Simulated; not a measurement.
Equation of state of bismuth, diamond

Theory: DFT, revPBE, plane waves (420 eV) with PAW, scalar-relativistic. (PAW data from PBE, frozen cores regenerated.)

The cell is scaled uniformly from the relaxed one, with fractional coordinates and shape fixed. Energies are extrapolated to zero smearing, pressures are those at the given smearing. Magnetic state: spin not included.

```json
{"V (Å³/atom)": "43.770", "E − E₀ (meV/atom)": "75.1", "P (GPa)": "4.48"}
{"V (Å³/atom)": "45.760", "E − E₀ (meV/atom)": "30.8", "P (GPa)": "2.65"}
{"V (Å³/atom)": "47.749", "E − E₀ (meV/atom)": "7.1", "P (GPa)": "1.17"}
{"V (Å³/atom)": "49.739", "E − E₀ (meV/atom)": "0.0", "P (GPa)": "-0.02"}
{"V (Å³/atom)": "51.729", "E − E₀ (meV/atom)": "6.2", "P (GPa)": "-0.97"}
{"V (Å³/atom)": "53.718", "E − E₀ (meV/atom)": "23.2", "P (GPa)": "-1.74"}
{"V (Å³/atom)": "55.708", "E − E₀ (meV/atom)": "48.7", "P (GPa)": "-2.36"}
```

(1) Fit a third-order Birch-Murnaghan equation.

Answers

(1) V₀ = 49.73 Å³/atom, B₀ = 27 GPa, B₀′ = 4.4.

Cost: 7 timed runs behind this (revPBE equation of state; inputs of 2 atoms) took 1.6 to 2.7 s of wall time each (median 1.7 s), on 2 threads (processor not recorded). The program was a development build.
